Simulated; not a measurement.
Theory: DFT PBE, scalar-relativistic, plane waves, PAW. Settings: cutoff 420 eV, Γ-centred meshes spaced at most about 0.3 Å⁻¹, and about 0.25 Å⁻¹ or finer for metals (2π included), Gaussian smearing. No spin polarisation.

All energies are static (0 K, no zero-point motion).

Problem. Which of these relaxed structures of Ga₃BSb₂ is the lowest in energy?
1.

Space group P4/mmm (No. 123). a = 3.037 Å, b = 3.037 Å, c = 13.220 Å, α = 90.00°, β = 90.00°, γ = 90.00°
| atom | site | symmetry | x | y | z |
| --- | --- | --- | --- | --- | --- |
| Ga | 2g | 4mm | 0.0000 | 0.0000 | 0.8973 |
| Ga | 1b | 4/mmm | 0.0000 | 0.0000 | 0.5000 |
| B | 1c | 4/mmm | 0.5000 | 0.5000 | 0.0000 |
| Sb | 2h | 4mm | 0.5000 | 0.5000 | 0.3007 |

2.

Space group P3m1 (No. 156). a = 3.860 Å, b = 3.860 Å, c = 11.034 Å, α = 90.00°, β = 90.00°, γ = 120.00°
| atom | site | symmetry | x | y | z |
| --- | --- | --- | --- | --- | --- |
| Ga | 1a | 3m. | 0.0000 | 0.0000 | 0.2361 |
| Ga | 1c | 3m. | 0.6667 | 0.3333 | 0.6348 |
| Ga | 1b | 3m. | 0.3333 | 0.6667 | 0.8532 |
| B | 1b | 3m. | 0.3333 | 0.6667 | 0.6655 |
| Sb | 1a | 3m. | 0.0000 | 0.0000 | 0.9942 |
| Sb | 1c | 3m. | 0.6667 | 0.3333 | 0.3662 |

3.

Space group P-3m1 (No. 164). a = 3.570 Å, b = 3.570 Å, c = 10.911 Å, α = 90.00°, β = 90.00°, γ = 120.00°
| atom | site | symmetry | x | y | z |
| --- | --- | --- | --- | --- | --- |
| Ga | 2d | 3m. | 0.3333 | 0.6667 | 0.8325 |
| Ga | 1a | -3m. | 0.0000 | 0.0000 | 0.0000 |
| B | 1b | -3m. | 0.0000 | 0.0000 | 0.5000 |
| Sb | 2d | 3m. | 0.3333 | 0.6667 | 0.3730 |

Solution. 2. The next of these, cell 3, lies 24 meV/atom higher. Cell 1 holds Sb–Sb nets (shortest 3.04 Å) (bonds between like non-metal atoms; other contacts aren't counted). All come from invented guesses. The lowest form computed isn't among them: it has space group P3m1 (No. 156), 21.9 Å³/atom and lies 75 meV/atom below the best shown. Even the lowest of the cells shown lies +0.32 eV/atom against the elements.

For metals, differences of a few meV/atom aren't resolved. These runs have no spin–orbit coupling, which can matter for Sb. Cells relaxed within their symmetry can be saddle points. Some structure types and database cells were kept out of the candidates from the start, so a known form may be missing.
